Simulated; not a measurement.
All numbers below come from DFT PBE, scalar-relativistic, plane waves, PAW. Settings: cutoff 420 eV, Γ-centred meshes spaced at most about 0.3 Å⁻¹ (2π included), Gaussian smearing. No spin polarisation.

Temperature and zero-point effects are left out.

Two forms of Be3CdSe4 were relaxed alike.

A. Space group P-43m (No. 215), cubic, a = 5.445 Å. Around Be lie 4 Se at 2.30 Å; around Cd lie 4 Se at 2.57 Å; Se has 3 Be at 2.30 Å and 1 Cd at 2.57 Å.

B. Space group P-4m2 (No. 115), tetragonal, a = 3.785 Å, c = 11.166 Å. Be on a site of symmetry 2mm has 4 Se at 2.26–2.28 Å; Be on a site of symmetry -4m2 is surrounded by 4 Se at 2.27 Å; Cd is surrounded by 4 Se at 2.63 Å; Se on its first site has 4 Be at 2.27–2.28 Å; around Se on its second site lie 2 Be at 2.26 Å and 2 Cd at 2.63 Å.

Problem. Which is lower in energy, and by how much?

Solution. B is lower, by 34 meV/atom. A has Be and Cd ordered on zinc blende sites, space group P-43m (No. 215), 20.2 Å³/atom and a gap of 2.61 eV on its mesh; B has Be and Cd ordered on zinc blende sites, space group P-4m2 (No. 115), 20.0 Å³/atom and a gap of 2.17 eV. Both come from invented guesses. The lowest form computed isn't among them: it has Be and Cd ordered on wurtzite sites, space group Pmn2_1 (No. 31), 19.9 Å³/atom and lies 13 meV/atom below the best shown.

Kohn–Sham gaps at this level usually fall short of measured ones. Cells relaxed within their symmetry can be saddle points. Some candidate types were left out of the draw beforehand, so a known form may be missing.
